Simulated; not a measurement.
An input:

```yaml
crystal:
  lattice:
    - [3.5842920941, 0.0, 0.0]
    - [-1.792146047, 3.1040880081, 0.0]
    - [0.0, 0.0, 5.5906190968]
  atoms:
    - { symbol: "Y", position: [0.3333333333, 0.6666666667, 0.25] }
    - { symbol: "Y", position: [0.6666666667, 0.3333333333, 0.75] }
hamiltonian:
  xc: blyp
  pseudopotentials:
    kind: paw
    paw:
      "Y": "pseudopotentials/Y.paw"
basis:
  ecutwfc: 420
  fft_grid_basis: typed
kpoints:
  mp_grid: { grid: [16, 16, 9], shift: [0, 0, 0] }
magnetization:
  spin_polarized: false
scf:
  occupations: { method: fermi_dirac, width: 0.1 }
output:
  stress: true
```

Output

```
Engine: dft, x86_64-unknown-linux-gnu
Pseudopotentials: kind: paw
Pseudopotential: Y, paw, valence charge 11, recommended cutoff 420 eV (normal) 
Functional definition: BLYP
  parameter beta = 0.0042
  parameter a = 0.04918
  parameter b = 0.132
  parameter c = 0.2533
  parameter d = 0.349
  exchange = b88_x(beta = beta)
  correlation = lyp_c(a = a, b = b, c = c, d = d)
Crystal: 2 atoms, lattice volume = 62.201 Å³
Basis set: ecut = 420 eV, 1201 PW (Γ), exchange–correlation on 48×48×80 points (8 copies of the dense FFT grid, shifted against one another)
Bands: 15, of which v1, the nominal top of the filled ones, is band 11 counted from 1 (10 counted from 0)
Symmetry: 24 space group operations
Space group: P63/mmc (ITA 194), of the structure as read, at distance tolerance 4.0e-5 Å
k-points: 150 of 2304
Non-local potential: Y, projectors of the file, l = 0: 3, l = 1: 2, l = 2: 2, l = 3: 1
PAW form: soft (Blöchl's): semilocal exchange-correlation on the pseudo side does not see the compensation charge
PAW frozen core: Y, regenerated for the run's functional, and the local potential with it (the file was generated under x = pbe(κ = 0.804, μ = 0.2195149727645171), c = pbe(β = 0.06672455060314922))
PAW one-centre angular grid: Y, 590 points (default); XC on 64 Gauss nodes
Initial density: superposition of atomic densities (neutral atoms: chi_scale 0, normalization atom), corrected by the library's trained network
Initial wavefunctions: pseudopotential atomic-orbital guess
Functional: x = b88, c = lyp
SCF iter   1: F=—  HF=-7722.364498 eV  |F-HF|=—  |Δ(HF+E_count)|=         —  Δρ=3.97e-3  dr2=9.07e-3  ethr=1.77e-3  ⟨swp⟩=4.4  Hψ=9892  notcnv=0
SCF iter   2: F=—  HF=-7722.363464 eV  |F-HF|=—  |Δ(HF+E_count)|=   1.03e-3  Δρ=2.34e-3  dr2=3.73e-3  ethr=4.12e-5  ⟨swp⟩=1.9  Hψ=3806  notcnv=0
SCF iter   3: F=—  HF=-7722.363428 eV  |F-HF|=—  |Δ(HF+E_count)|=   3.55e-5  Δρ=6.05e-4  dr2=1.22e-4  ethr=1.69e-5  ⟨swp⟩=2.1  Hψ=3898  notcnv=0
SCF iter   4: F=—  HF=-7722.363454 eV  |F-HF|=—  |Δ(HF+E_count)|=   2.55e-5  Δρ=2.27e-4  dr2=3.91e-5  ethr=5.55e-7  ⟨swp⟩=2.0  Hψ=3956  notcnv=0
SCF iter   5: F=—  HF=-7722.363453 eV  |F-HF|=—  |Δ(HF+E_count)|=   7.06e-7  Δρ=6.38e-5  dr2=2.81e-6  ethr=1.78e-7  ⟨swp⟩=2.6  Hψ=3695  notcnv=0
SCF iter   6: F=-7722.363453 eV  HF=-7722.363453 eV  |F-HF|=1.98e-8  |Δ(HF+E_count)|=   4.37e-8  Δρ=9.74e-6  dr2=5.37e-8  ethr=4.55e-10  ⟨swp⟩=3.0  Hψ=9862  notcnv=0
SCF 1 converged in 6 iterations: F = -7722.363453 eV  dr2 = 5.37e-8
SCF converged after 6 iterations
Free energy (F): -7722.363453 eV
Harris-Foulkes:  -7722.363453 eV  (|F-HF|=1.98e-8)
Internal energy: -7722.244493 eV  (E = F + TS)
E sigma→0 (E₀):  -7722.303973 eV
Entropy (-TS):   -0.118961 eV (-59.480 meV/atom)
Fermi energy:    10.446102 eV
--- Per-component energies (eV) ---
  E_band       = -218.971985
  E_kinetic    = 612.464717
  E_local      = -1193.209200  (includes V_loc(G=0)·N_el)
  E_nonlocal   = 101.685782
  E_hartree    = 379.561278
  E_xc         = -341.745005
  E_vxc        = -391.371863  (∫ρ·V_xc dr)
  E_paw        = -5681.451755  (= ΣΔE_a)
  E_vpaw       = -107.657669  (= ΣTr[D̂ρ^β])
  E_aug_tail   = 0.000005  (compensation charges beyond the density's cutoff)
  E_ewald      = -1599.705470
  E_core_change = 0.155155  (= ΣΔE_core)
  E_smearing   = -0.118961  (= −TS)
  E_closure    = -0.000000  (closes the sum)
  Σ components = -7722.363453   (vs F -7722.363453, Δ=0.00e0)
--- Stress (GPa, compression-positive) ---
        3.630309      -0.000000       0.000000
        0.000000       3.630309       0.000000
        0.000000       0.000000       3.763096
  P = ⅓ Tr σ = 3.6746 GPa (36.746 kbar)
```

Time and hardware: the BLYP equation of state behind this (2 atoms in its input) took 11 s of wall time on one thread (processor not recorded). The program was a development build.
